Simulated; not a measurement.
Runs of the program on CuO. It takes space group P6_3/mmc (No. 194, hexagonal). The conventional cell has a = 3.180 Å, b = 3.180 Å, c = 4.431 Å, α = 90.00°, β = 90.00°, γ = 120.00°. Around Cu (site symmetry -3m) lie 6 O at 2.14 Å and 2 Cu at 2.22 Å. O (site symmetry -6m2) is surrounded by 6 Cu at 2.14 Å. Measurements of this composition are mostly on another form, of space group No. 15.

| level | U | hubbard projectors | double counting | gap on the mesh (eV) | pressure (GPa) |
| --- | --- | --- | --- | --- | --- |
| LDA+U | Cu d U = 1 eV | ortho-atomic (the default) | fll (the default) | none | (b) |
| LDA+U | Cu d U = 5 eV | ortho-atomic (the default) | fll (the default) | none | (a) |
| LDA+U | Cu d U = 8 eV | ortho-atomic (the default) | fll (the default) | none | -4.7 |
| LDA | - | - | - | none | -9.9 |
| LDA+U | Cu d U = 2 eV | ortho-atomic (the default) | fll (the default) | none | -9.1 |

Alike in all rows: task projected density of states; potentials or basis built-in PAW; no spin polarisation; cell as given; k mesh 10 × 10 × 6; cutoff (eV) 420; smearing fermi-dirac 0.05 eV.

Q: Estimate the missing entries.

A: (a) -7.2; (b) -9.5.

Caveats: the run has no spin polarisation; the PAW data sets come from PBE, with cores solved anew for the run's functional, which leaves a small shift of forces and pressure; U without spin polarisation on a metal has little footing (some runs); semilocal functionals often make such compounds metallic where correlation or magnetic order opens a gap, which also shifts bond lengths (some runs).

A gap of «none» marks a metal or a gap under the smearing width.

Run times: 5 timed runs behind this (inputs of 4 atoms) took 5.8 to 7.2 s of wall time each (median 6.9 s), on 2 threads of Arm Neoverse V2. Launch command: `dft run input.yaml --threads 2 --pin off --max-ram 5632MiB --backend cpu --events-out ev --progress --plain --runs-dir out`. The hosts were shared, so the times are rough. The program was a development build.
